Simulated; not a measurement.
Bi started on a Ti site and an O vacancy, 1.98 Å apart on the ideal sites in rutile TiO2, 71 atoms, charge +1

All numbers come from an electronic-structure code (PAW, plane waves, no spin–orbit coupling) at the single k point (¼, ¼, ¼) without its symmetry partners. The atoms were relaxed with PBEsol in a fixed cell; other functionals are single points on those atoms unless said otherwise. The valence top and gap of the host come from its small cell on a dense mesh, with the band extrema sought between the mesh points, lined up by the mean potential, PBEsol gap 1.87 eV, HSE06 gap 3.40 eV. The charge correction uses an assumed dielectric constant of 100.

Cell: a = 9.183 Å, b = 9.183 Å, c = 8.817 Å, α = 90.00°, β = 90.00°, γ = 90.00°.

Nearest atoms after relaxation, from the placed atom (for vacancies from the middle of the vacant sites): O at 2.18 Å, O at 2.18 Å, O at 2.18 Å, O at 2.18 Å, O at 2.74 Å, Ti at 3.09 Å, Ti at 3.09 Å, O at 3.11 Å.

Chemical potentials μ are those of reference phases of the elements at zero temperature by the same functional (the usual solids, diamond for C, grey Sn, and the molecules H2, N2, O2, F2, Cl2, Br2 and S8).

| functional | E(defect) − E(host) − Σ nμ + q·E_VBM (eV) | monopole (eV) | alignment (eV) | formation energy at E_F = VBM (eV) | moment (μB) | wall time, shared host |
| --- | --- | --- | --- | --- | --- | --- |
| PBEsol | 7.53 | 0.02 | 0.08 | 7.63 | 0 (no spin) | 47 s on NVIDIA H100 (relaxation) |

(1) Estimate the formation energy and moment that HSE06 gives on these atoms.

HSE06 one-electron levels near the gap (the ten most localised at most), from the host's valence top, not corrected for the charge's images:

```csv
level (eV),spin,filling,atoms sharing it,element of the atom with most weight
-0.13,both,2.00,46.7,spread
3.59,both,0.00,25.5,spread
3.68,both,0.00,24.4,spread
3.70,both,0.00,18.2,Ti
```

All elements are taken at their own reference at once; growth conditions shift these energies, within the limits that competing phases set.

One k point and a cell of this size can leave errors of several tenths of an eV in such numbers.

Answers

(1) 7.45 eV at E_F = VBM (7.35 eV before the monopole term 0.02 eV and the alignment 0.08 eV), moment 0 (no spin).
